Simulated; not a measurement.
Computed with DFT PBE, scalar-relativistic, plane waves, PAW. Settings: cutoff 420 eV, Γ-centred meshes spaced at most about 0.3 Å⁻¹, and about 0.25 Å⁻¹ or finer for metals (2π included), Gaussian smearing. No spin polarisation.

The zero of energy is the elements' standard structures at the same level; no fitted shifts are applied.

These are static total energies at zero pressure. Only the structures computed here compete, so a lower one can exist. Kohn–Sham gaps at this level usually fall short of measured ones. The reference form of S is held partly by dispersion forces, which this level lacks.

A search for ZnCd2S3 gave 9 distinct relaxed structures. Coordination counts S atoms around Cd and Zn (those within 1.25 times the shortest such distance or 1.15 times the sum of covalent radii, 1.27 where that leaves under three; the shortest distance is added where it exceeds 1.18 times the sum of covalent radii). Cells relaxed within their symmetry can be saddle points.

**Question.** Which structure of ZnCd2S3 came out lowest?

**Answer.** The one with Zn and Cd ordered on wurtzite sites, space group Cmc2_1 (No. 36), reached from: Zn and Cd ordered on wurtzite sites. It has a = 12.236 Å, b = 7.066 Å, c = 6.633 Å, 23.9 Å³/atom, a gap of 1.35 eV on the mesh. Zn has 4 S at 2.36–2.37 Å; Cd has 4 S at 2.56–2.57 Å; around S on a site of symmetry 1 lie 1 Zn at 2.36 Å and 3 Cd at 2.56–2.57 Å; S on a site of symmetry m is surrounded by 2 Zn at 2.36–2.37 Å and 2 Cd at 2.56 Å. Its energy over the elements is −0.709 eV/atom. It lies below the elements, which doesn't yet make it stable against other compounds or structures. An observed structure of this formula, if there is one, may be missing.

```yaml
crystal:
  lattice:
    - [6.11813, -3.53306, 0.00000]
    - [6.11813, 3.53306, 0.00000]
    - [0.00000, 0.00000, 6.63254]
  atoms:
    - { symbol: Zn, position: [0.16024, 0.83976, 0.99645] }
    - { symbol: Zn, position: [0.83976, 0.16024, 0.49645] }
    - { symbol: Cd, position: [0.83330, 0.49325, 0.99586] }
    - { symbol: Cd, position: [0.50675, 0.16670, 0.99586] }
    - { symbol: Cd, position: [0.16670, 0.50675, 0.49586] }
    - { symbol: Cd, position: [0.49325, 0.83330, 0.49586] }
    - { symbol: S, position: [0.83368, 0.48025, 0.60906] }
    - { symbol: S, position: [0.51975, 0.16632, 0.60906] }
    - { symbol: S, position: [0.14641, 0.85359, 0.63872] }
    - { symbol: S, position: [0.16632, 0.51975, 0.10906] }
    - { symbol: S, position: [0.85359, 0.14641, 0.13872] }
    - { symbol: S, position: [0.48025, 0.83368, 0.10906] }
```

**Question.** How much higher is the I-4m2 structure with 23.9 Å³/atom and coordination Zn 4, Cd 4 (reached from: Zn and Cd ordered on zinc blende sites)?

**Answer.** 11 meV/atom. Its gap on the mesh is 1.23 eV.

**Question.** How much higher is the P6/mmm structure with 26.0 Å³/atom and coordination Zn 12 from 4.1 Å, Cd 6 (reached from: ZrCo3B2 type (P6/mmm))?

**Answer.** 0.89 eV/atom. It has no gap on its mesh.

Some structure types and database cells were kept out of the candidates from the start, so a known form may be missing.
